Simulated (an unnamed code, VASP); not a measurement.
**MgC62: VASP beside the unnamed code**

Wanted: the spread between two codes on one cell, functional and k mesh. The cell is taken from a series of runs on this material, whose earlier steps may have relaxed, scaled, displaced or heated it; both programs get it as it stands.

Method: plane waves, with VASP 6.6.1 beside it; HSE06, in the unnamed code.

In doubt: the hybrid run may have settled on a false gap or state, so the values of those runs are not to be relied on; a hybrid run on one k-point, which bears on gaps, levels and energies.

**1. Set-up**

The cell holds 63 atoms: 62 C and 1 Mg. Its edges and angles: a = 7.108 Å, b = 7.108 Å, c = 7.108 Å, α = 90.0°, β = 90.0°, γ = 90.0°. It derives from C (C (Fd-3m)). Nearest the centre at fractional (0.438, 0.438, 0.562): Mg63 at 0.02 Å, C12 at 2.05 Å, C41 at 2.06 Å, C59 at 2.06 Å, C22 at 2.07 Å, C37 at 2.09 Å, C26 at 2.10 Å, C28 at 2.63 Å. The cell carries charge −1.

**2. The unnamed code: single point, HSE06**

The unnamed code runs on its default PAW (the set named soft_2) files.

With cell and atoms fixed, the geometry can't cause a difference; cores, projectors, grids and the points listed under the comparison can.

Input file input.yaml:

```yaml
crystal:
  lattice:
    - [7.107606, 0.0, 0.0]
    - [0.0, 7.107606, 0.0]
    - [0.0, 0.0, 7.107606]
  atoms:
    - { symbol: C, position: [0.00058525074, 0.00098209139, -0.00126634794] }
    - { symbol: C, position: [-0.00206101706, 0.25054466599, 0.24649665668] }
    - { symbol: C, position: [0.24993216112, -0.0007976048, 0.24738060245] }
    - { symbol: C, position: [0.25179426667, 0.25161052739, -0.00190477386] }
    - { symbol: C, position: [0.12583223074, 0.12603140284, 0.12240891792] }
    - { symbol: C, position: [0.12206954469, 0.37280265322, 0.37051011791] }
    - { symbol: C, position: [0.37311649048, 0.12438035762, 0.37208838072] }
    - { symbol: C, position: [0.37511717965, 0.37589272578, 0.12343750368] }
    - { symbol: C, position: [-0.00120246493, -0.00033297621, 0.4999886084] }
    - { symbol: C, position: [0.00144852917, 0.25165112369, 0.74735260362] }
    - { symbol: C, position: [0.25199925616, 0.00272475424, 0.74718702301] }
    - { symbol: C, position: [0.23841932683, 0.24261038574, 0.48580334144] }
    - { symbol: C, position: [0.12674913632, 0.12741298934, 0.6202619469] }
    - { symbol: C, position: [0.12682693843, 0.37709071262, 0.8725628151] }
    - { symbol: C, position: [0.37862082659, 0.12742170797, 0.87263185336] }
    - { symbol: C, position: [-0.00157399081, 0.50112413492, 0.00102557372] }
    - { symbol: C, position: [-0.00168388954, 0.74986230201, 0.25018678871] }
    - { symbol: C, position: [0.24712672036, 0.50187986307, 0.24700672942] }
    - { symbol: C, position: [0.24915720188, 0.75289247426, 0.00075609015] }
    - { symbol: C, position: [0.12261597158, 0.62579109951, 0.12236194405] }
    - { symbol: C, position: [0.12327654146, 0.87664964518, 0.37381327262] }
    - { symbol: C, position: [0.36143194671, 0.63506649517, 0.36188475516] }
    - { symbol: C, position: [0.37551624321, 0.87614610071, 0.12266892976] }
    - { symbol: C, position: [-0.00073106897, 0.49961989517, 0.49889992512] }
    - { symbol: C, position: [-0.00122728821, 0.7526862144, 0.75022349339] }
    - { symbol: C, position: [0.23604542425, 0.51567218439, 0.76416445375] }
    - { symbol: C, position: [0.24857465671, 0.75143803098, 0.49825302006] }
    - { symbol: C, position: [0.12449663317, 0.62609020925, 0.62421339074] }
    - { symbol: C, position: [0.12633481635, 0.87722759005, 0.87294338624] }
    - { symbol: C, position: [0.3749600205, 0.62645480629, 0.87527422859] }
    - { symbol: C, position: [0.37554074461, 0.87582873494, 0.62387587872] }
    - { symbol: C, position: [0.49960648947, -0.00040266543, 0.00072461306] }
    - { symbol: C, position: [0.50050437833, 0.24901403572, 0.24822230935] }
    - { symbol: C, position: [0.74892742516, -0.00113046194, 0.25045864771] }
    - { symbol: C, position: [0.75293938012, 0.25039940124, 0.00143309571] }
    - { symbol: C, position: [0.62606061988, 0.12310385744, 0.1228068484] }
    - { symbol: C, position: [0.63807488357, 0.36119661589, 0.36075016508] }
    - { symbol: C, position: [0.87639042501, 0.12322727083, 0.37325017888] }
    - { symbol: C, position: [0.8766713296, 0.37468478386, 0.1224904602] }
    - { symbol: C, position: [0.4993826963, 0.00083389172, 0.49973026174] }
    - { symbol: C, position: [0.51387426445, 0.24215910436, 0.76224397005] }
    - { symbol: C, position: [0.75184846893, -0.00063919673, 0.74959528501] }
    - { symbol: C, position: [0.75087971314, 0.24928556695, 0.4989103217] }
    - { symbol: C, position: [0.62666685558, 0.12483760821, 0.62570731848] }
    - { symbol: C, position: [0.62860872069, 0.37315000228, 0.87724455528] }
    - { symbol: C, position: [0.87690439874, 0.12612796175, 0.87334997242] }
    - { symbol: C, position: [0.87581131746, 0.37597349533, 0.62421802618] }
    - { symbol: C, position: [0.50040465318, 0.49981057164, 0.0003355899] }
    - { symbol: C, position: [0.49696323021, 0.74883937822, 0.25101357827] }
    - { symbol: C, position: [0.74836944959, 0.49843751817, 0.25099820466] }
    - { symbol: C, position: [0.74926664364, 0.74992999797, 0.00105085581] }
    - { symbol: C, position: [0.62352290942, 0.62419542106, 0.12562660129] }
    - { symbol: C, position: [0.62315205924, 0.87383906131, 0.37624867644] }
    - { symbol: C, position: [0.87365524997, 0.62412054979, 0.37595293224] }
    - { symbol: C, position: [0.87464977289, 0.87500608399, 0.12466510769] }
    - { symbol: C, position: [0.50131332086, 0.75171362522, 0.75109493855] }
    - { symbol: C, position: [0.75236961774, 0.50202930307, 0.75226970748] }
    - { symbol: C, position: [0.7483365804, 0.74882274831, 0.50262792177] }
    - { symbol: C, position: [0.63666333814, 0.63479183943, 0.63774880711] }
    - { symbol: C, position: [0.62536692348, 0.87675342819, 0.87607881994] }
    - { symbol: C, position: [0.87693779707, 0.62565985977, 0.87661398474] }
    - { symbol: C, position: [0.87644626364, 0.8761015026, 0.62354139917] }
    - { symbol: Mg, position: [0.43685332906, 0.43546579964, 0.56215813733] }
  host:
    repeats: [2, 2, 2]
    atoms:
      - { symbol: C, position: [0.0, 0.0, 0.0] }
      - { symbol: C, position: [0.0, 0.5, 0.5] }
      # ... 6 more atoms of the perfect host
total_charge: -1
basis:
  ecutwfc: 420
  xc_grid: 2
hamiltonian:
  xc: hse06
kpoints:
  mp_grid: { grid: [1, 1, 1] }
magnetization:
  spin_polarized: true
  initial_magnetization: 1
  spin_locking: { lock_magnetization: hard }
scf:
  occupations: { method: fermi_dirac, width: 0.01 }
  max_iter: 80
  n_extra_bands: 16
  lower_state_search: "off"
output:
  forces: true
checkpoint:
  read: "../exc.ground.qm1_M1.run"
  write: "../exc0_qm1_M1.ground.l1.3.run"
  compress: false
  write_wavefunctions: false
  write_every: 100000
```

Run with:

```
> dft run input.yaml --threads 4 --pin off --max-ram 11304MiB --backend cpu --events-out ev --progress --plain --runs-dir out
```

Numbers of over 12 decimals in the logs are rounded to 6 here.

The program printed:

```text
Warning: the band count 146 (scf.n_extra_bands) hosts the net moment |M| = 1.0000 μB (N_el = 259) but caps the reachable moment at 2·n_bands − N_el = 33.0000 μB, below the 193 bands that the automatic rule leaves for it — a moment growing past the seed, or the majority channel's smearing tail, pins there with fewer empty majority states than that count leaves; raise or omit scf.n_extra_bands unless the cap is intended
Warning: checkpoint.read: the run can stay near the saved state's solution: 63 site(s) moved relative to the saved geometry (max |Δs| = 5.762e-3 fractional); the SCF starts from the saved state under `checkpoint.density_extrapolation: transplant`, in force with no word given; its orbitals are not used off its sites. A run without `checkpoint.read` takes nothing of the state. A lower free energy from it at the same positions (and U, V and field ramp, if any), with starting moments typed, shows a solution that this start missed, and an equal or higher one rules none out (checkpoint.read, Limitations, in the input reference)
scf.n_extra_bands = 16 over 130 filled bands (N_el = 259.0): the run solves 146 bands
exact exchange: scf.exx.singularity resolves to wigner_seitz, which cuts the screened interaction at the faces of the exchange supercell's Wigner-Seitz cell, so that each pair interacts once, at the shortest of its separations (the periodic images that this leaves out come, for a point-like exchange hole, to about 0.126 eV on a filled level). The cut falls within the interaction's reach, and what an exchange supercel [...]
Engine: dft, aarch64-unknown-linux-gnu
Pseudopotentials: kind: paw
Pseudopotential: C, paw, valence charge 4, recommended cutoff 420 eV (normal), C.paw
Pseudopotential: Mg, paw, valence charge 10, recommended cutoff 420 eV (normal), Mg.paw
Functional definition: HSE06
  parameter a = 0.25
  parameter omega = 0.11/bohr
  exchange = pbe_x - a*pbe_x_sr(omega) + a*exact_x_sr(omega)
  correlation = pbe_c
Crystal: 63 atoms, lattice volume = 359.062 Å³
Basis set: ecut = 420 eV, 7075 PW (Γ), exchange–correlation on 96×96×96 points (8 copies of the dense FFT grid, shifted against one another)
Bands: 146, of which v1, the nominal top of the filled ones, is band 130 counted from 1 (129 counted from 0)
Symmetry: 1 space group operations
Space group: P1 (ITA 1), of the structure as read, at distance tolerance 7.1e-5 Å
Magnetic group: BNS 1.1 (UNI 1), of the structure as read, at distance tolerance 7.1e-5 Å
k-points: 1
Non-local potential: C, projectors of the file, l = 0: 2, l = 1: 2, l = 2: 1
Non-local potential: Mg, projectors of the file, l = 0: 3, l = 1: 2, l = 2: 1
PAW form: soft (Blöchl's): semilocal exchange-correlation on the pseudo side does not see the compensation charge
PAW frozen core: C, regenerated for the run's functional, and the local potential with it (the file was generated under x = pbe(κ = 0.804, μ = 0.219515), c = pbe(β = 0.066725))
PAW frozen core: Mg, regenerated for the run's functional, and the local potential with it (the file was generated under x = pbe(κ = 0.804, μ = 0.219515), c = pbe(β = 0.066725))
PAW one-centre angular grid: C, 110 points (default); XC on 64 Gauss nodes
PAW one-centre angular grid: Mg, 110 points (default); XC on 96 Gauss nodes
Initial density: read from a saved state, or passed on in memory by an earlier SCF of this step, an earlier step, the calling program or the single point that the run made first, carried with its atoms to this geometry
Starting moments: Σ|m| = 1 μB on 63 of 63 sites; this step starts from the density that it was given
Initial wavefunctions: pseudopotential atomic-orbital guess
Functional: x = pbe(κ = 0.804, μ = 0.219515), c = pbe(β = 0.066725), warm-up for x = pbe(κ = 0.804, μ = 0.219515) + 0.25 (exact − pbe) at short range (hse, ω = 0.207870 Å⁻¹), c = pbe(β = 0.066725); HSE06 as pw.x's `hse` composes it (authors' and Libxc's form: `xc: wpbeh`)
[...]
Free energy (F): -17450.245640 eV
Frozen-core exchange: fock
Harris-Foulkes:  -17450.245640 eV  (|F-HF|=7.28e-12)
Internal energy: -17450.245640 eV  (E = F + TS)
E sigma→0 (E₀):  -17450.245640 eV
Fermi energy:    14.989557 (↑ 14.989557, ↓ 14.778052) eV
--- Per-component energies (eV) ---
  E_band       = 450.051138
  E_kinetic    = 5868.582479
  E_local      = -5171.193552  (includes V_loc(G=0)·N_el)
  E_nonlocal   = 1727.343404
  E_hartree    = 1339.145042
  E_xc         = -2489.113084
  E_vxc        = -3060.677574  (∫ρ·V_xc dr)
  E_exx        = -624.290746  (= α·E_x^exact, valence–valence)
  E_paw        = -6406.031826  (= ΣΔE_a)
  E_vpaw       = -343.712722  (= ΣTr[D̂ρ^β])
  E_aug_tail   = 0.000492  (compensation charges beyond the density's cutoff)
  E_ewald      = -11693.585436
  E_core_change = -1.102412  (= ΣΔE_core)
  E_smearing   = -0.000000  (= −TS)
  E_closure    = 0.000000  (closes the sum)
  E_deformation_potential = -21.799849  (in the stress; not in F)
  Σ components = -17450.245640   (vs F -17450.245640, Δ=0.00e0)
--- Forces (eV/Å), atoms counted from 1 ---
  atom   1  C      0.00686685    -0.02330107    -0.01850718
  atom   2  C      0.01426932    -0.15246981    -0.01280534
  atom   3  C     -0.05313816    -0.03487814    -0.03091652
  atom   4  C     -0.01283346     0.00242536    -0.03763987
  atom   5  C      0.01275815     0.01589911     0.01991418
  atom   6  C      0.07898069     0.22115016     0.09153725
  atom   7  C      0.04152238     0.07013668     0.06323041
  atom   8  C      0.00240567    -0.00181019     0.01724576
  atom   9  C      0.01572280    -0.05760937    -0.14021704
  atom  10  C      0.01164278     0.00943989     0.01409867
  atom  11  C      0.00903075    -0.04082868    -0.00182996
  atom  12  C     -0.06260982    -0.32516702    -0.10612338
  atom  13  C      0.02273089     0.06577963     0.10182105
  atom  14  C     -0.03955402     0.10072215     0.06488615
  atom  15  C     -0.00603512     0.04244435     0.02775603
  atom  16  C      0.00462511    -0.16255604    -0.04649801
  atom  17  C      0.00920936    -0.01529127    -0.00502085
  atom  18  C      0.01594428    -0.10759484    -0.01166081
  atom  19  C      0.10568446    -0.02192779    -0.02128026
  atom  20  C      0.00022971     0.06948445     0.02546630
  atom  21  C     -0.01017364     0.03335031     0.02729888
  atom  22  C     -0.00570134     0.15078233     0.11252813
  atom  23  C     -0.03853806     0.07873689     0.06998280
  atom  24  C      0.01117020     0.00448752     0.00596960
[...]
atom  56  C     -0.01241710    -0.06655913    -0.03753227
  atom  57  C     -0.03596884    -0.12799168    -0.04070938
  atom  58  C     -0.00270297    -0.05195409    -0.05432975
  atom  59  C      0.00874836     0.18419783     0.02221023
  atom  60  C      0.03196491     0.03159255     0.02480959
  atom  61  C     -0.00922358     0.09696133     0.01460492
  atom  62  C     -0.01458356     0.07701302     0.13476125
  atom  63  Mg    -0.00688189     0.05548692     0.05530047
  max |Σ_I F_I| component: 4.30e-6 eV/Å
--- Band table (eV) ---
  k-point 0 ↑: bands = [... 126 lower, 12.4309, 13.0992, 13.3223, 14.5181, 15.4610]
  k-point 0 ↓: bands = [... 126 lower, 12.4659, 13.5961, 13.9446, 15.6115, 15.7485]
  guard bands above this table: 15 of the run's 146 bands. The solve was not asked for them (output.publish_guard_bands: true or output.eigenvalues: true publishes all)
```

It took 1.9 min on 4 threads of Arm Neoverse V1, shared host; peak memory 1 GiB.

[end of part 1 of 2]

[Lines on the potential files, build, host, timing and source positions are cut from VASP's logs without a mark.]

[Logs are printed without paths, hosts, clocks, repeated set-up lines and the standing remarks that a program may print on its own settings, such as how far it seeks lower states.]

[Hosts, paths, dates, database ids (printed as entryN), source tags and the programs' standing remarks are cut or masked in the printed files.]

[VASP runs that did not converge can be left out without a line of their own.]
